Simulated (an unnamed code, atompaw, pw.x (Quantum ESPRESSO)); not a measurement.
# pw.x on bcc Si: one setting changed

Potential: PAW, atompaw 4.2.0.5, PBE; core [Ne], reference 3s2 3p2; waves: 3s (bound): rc 2.10 bohr; 3s channel at 0.95 Ry: rc 2.10 bohr; 3p (bound): rc 2.10 bohr; 3p channel at 0.15 Ry: rc 1.85 bohr; 3d channel at 0.35 Ry: rc 2.10 bohr; 3d channel at 1.35 Ry: rc 2.10 bohr; local part: troulliermartins scheme with l = 3 at 0.5 Ry, radius 1.55 bohr; core correction: smooth core density matched at 1.45 bohr; augmentation: sinc compensation charge, radius 1.90 bohr; PAW radius 2.10 bohr; waves and projectors: custom rrkj gramschmidtortho.

The reference run (k-mesh 15³, cutoffs 40/400 Ry, Fermi–Dirac 0.01 Ry, mixing_beta 0.4, conv_thr 1e-9, no spin) gives 0.28 GPa at 14.593 Å³/atom, where all-electron LAPW gives 0.35 GPa. This run, with its own iteration cap, changes ecutrho/ecutwfc to 3.

```
&control
  calculation='scf', prefix='x', pseudo_dir='./', outdir='./tmp', tstress=.true., disk_io='none'
/
&system
  ibrav=0, nat=1, ntyp=1, ecutwfc=40, ecutrho=120, nbnd=9,
  occupations='smearing', smearing='fd', degauss=0.01
/
&electrons
  conv_thr=1e-09, mixing_beta=0.4, electron_maxstep=70
/
ATOMIC_SPECIES
Si 1.0 Si.UPF
CELL_PARAMETERS angstrom
  -1.53943562 1.53943562 1.53943562
  1.53943562 -1.53943562 1.53943562
  1.53943562 1.53943562 -1.53943562
ATOMIC_POSITIONS crystal
Si 0.0000 0.0000 0.0000
K_POINTS automatic
15 15 15 0 0 0
```

```bash
pw.x < Si.scf.in > Si.scf.out
```

Q: How does the run end?

A: It converges in 14 iterations; the free energy moves by +0.1 meV/atom and the pressure by +0.01 GPa. Below 4 the density is truncated and F is no longer variational, so a small shift in one case is no licence.

```
Message from routine set_cutoff:
     ecutrho < 4*ecutwfc, are you sure?
     Message from routine setup:
     using ibrav=0 with symmetry is DISCOURAGED, use correct ibrav instead
     lattice parameter (alat)  =       5.0387  a.u.
     unit-cell volume          =      98.4784 (a.u.)^3
     number of electrons       =         4.00
     number of Kohn-Sham states=            9
     kinetic-energy cutoff     =      40.0000  Ry
     charge density cutoff     =     120.0000  Ry
     scf convergence threshold =      1.0E-09
     Exchange-correlation= SLA PW PBX PBC
     number of k points=   120  Fermi-Dirac smearing, width (Ry)=  0.0100
     negative rho (up, down):  5.253E-05 0.000E+00
     iteration #  1     ecut=    40.00 Ry     beta= 0.40
     negative rho (up, down):  4.258E-04 0.000E+00
     total energy              =     -46.69047886 Ry
     estimated scf accuracy    <       0.00484767 Ry
     iteration #  2     ecut=    40.00 Ry     beta= 0.40
     negative rho (up, down):  2.347E-03 0.000E+00
     total energy              =     -46.68987075 Ry
     estimated scf accuracy    <       0.00147323 Ry
     iteration #  3     ecut=    40.00 Ry     beta= 0.40
     negative rho (up, down):  2.444E-03 0.000E+00
     total energy              =     -46.69003302 Ry
     estimated scf accuracy    <       0.00000576 Ry
     [... 8 iterations left out ...]
     iteration # 12     ecut=    40.00 Ry     beta= 0.40
     negative rho (up, down):  2.461E-03 0.000E+00
     total energy              =     -46.69009649 Ry
     estimated scf accuracy    <       0.00000049 Ry
     iteration # 13     ecut=    40.00 Ry     beta= 0.40
     negative rho (up, down):  2.345E-03 0.000E+00
     total energy              =     -46.69009646 Ry
     estimated scf accuracy    <       0.00000026 Ry
     iteration # 14     ecut=    40.00 Ry     beta= 0.40
     negative rho (up, down):  2.343E-03 0.000E+00
     the Fermi energy is    10.4922 ev
!    total energy              =     -46.69009647 Ry
     estimated scf accuracy    <          6.7E-11 Ry
     smearing contrib. (-TS)   =      -0.00186144 Ry
     The total energy is F=E-TS. E is the sum of the following terms:
     one-electron contribution =       5.03234266 Ry
     hartree contribution      =       0.03056946 Ry
     xc contribution           =      -3.17488756 Ry
     ewald contribution        =     -10.00782050 Ry
     one-center paw contrib.   =     -38.56843909 Ry
     convergence has been achieved in  14 iterations
     negative rho (up, down):  2.343E-03 0.000E+00
          total   stress  (Ry/bohr**3)                   (kbar)     P=        2.90
     Message from routine punch:
     Nothing written, as per user request (disk_io='none')
```

The run took about 7.5 s on one core of a shared host (Intel(R) Xeon(R) 6975P-C, 192 threads, 1512 GiB, load 72).

The version of Quantum ESPRESSO was 7.5.
